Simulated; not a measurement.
Runs of the program on WC. Symmetry: Cmmm, No. 65, orthorhombic system. Conventional cell: a = 3.281 Å, b = 4.236 Å, c = 4.309 Å, α = 90.00°, β = 90.00°, γ = 90.00°. W (site symmetry mmm) is surrounded by 4 W at 2.68 Å and 8 C at 2.71 to 3.02 Å. C (site symmetry mmm) is surrounded by 4 C at 2.68 Å and 8 W at 2.71 to 3.02 Å. The cell was built by a generator and needn't be a form met in nature.

```csv
task,level,spin,cell,k mesh,cutoff (eV),points for each segment of the path,gap on the mesh (eV),pressure (GPa),relaxed volume (Å³/atom)
relaxation of cell and atoms,HSEsol,off,relaxed,5 × 5 × 3,420,-,none,0.0,(a)
band structure,HSE03,off,as given,5 × 5 × 3,420,4,none,-40.0,-
single point,r2SCAN50,off,as given,5 × 5 × 3,500,-,none,-48.3,-
single point,B3LYP,off,as given,5 × 5 × 3,420,-,none,-33.1,-
relaxation of cell and atoms,HSE03,off,relaxed,5 × 5 × 3,420,-,none,0.0,11.19
single point,r2SCANh,off,as given,5 × 5 × 3,500,-,none,-40.0,-
single point,r2SCAN0,off,as given,5 × 5 × 3,500,-,none,-43.2,-
single point,HF,off,as given,5 × 5 × 3,420,-,none,-40.7,-
band structure,HSE06,off,as given,5 × 5 × 3,420,4,none,-40.8,-
single point,HSE06,"SOC, no magnetisation",as given,4 × 4 × 3,420,-,none,-34.8,-
band structure,HSEsol,off,as given,5 × 5 × 3,420,4,none,-44.2,-
single point,PBEsol0,off,as given,5 × 5 × 3,420,-,none,-44.9,-
```

Alike in all rows: potentials or basis built-in PAW; smearing fermi-dirac 0.05 eV; the mesh is coarse, so values aren't converged.

Problem. Fill in the values left out.

Solution. (a) 10.95.

Caveats: all runs use coarse meshes; the PAW data sets come from PBE, with cores solved anew for the run's functional, which leaves a small shift of forces and pressure; the thresholds are loose for stress (some runs); the pressure on the cell as given is tens of GPa (some runs); spin-orbit coupling is left out, which moves the levels of the heavy elements (some runs); the volume moved by over 15 % (some runs); the plane-wave basis is chosen anew once the cell has moved, so the energies of steps on either side of that aren't comparable (some runs); the cell as given lies far from equilibrium (some runs).

A k mesh can miss the band edges, and rows without SOC leave out spin-orbit coupling on W.

A gap of «none» marks a metal or a gap under the smearing width.

Run times: 12 timed runs behind this (inputs of 2 atoms) took 7.2 s to 2.1 min of wall time each (median 18 s), on one NVIDIA H100 GPU, with 2 threads of AMD EPYC 7R13 (Zen 3). Of these: PBEsol0 single point, 7.2 s; r2SCANh single point, 8.5 s; r2SCAN50 single point, 12 s; HSE06 single point with spin-orbit coupling, 26 s; HSE03 band structure, 32 s; HSE03 cell relaxation, 2.1 min. The times give a sense of scale, and aren't a controlled comparison. The hosts were shared, so the times are rough. The program was a development build.
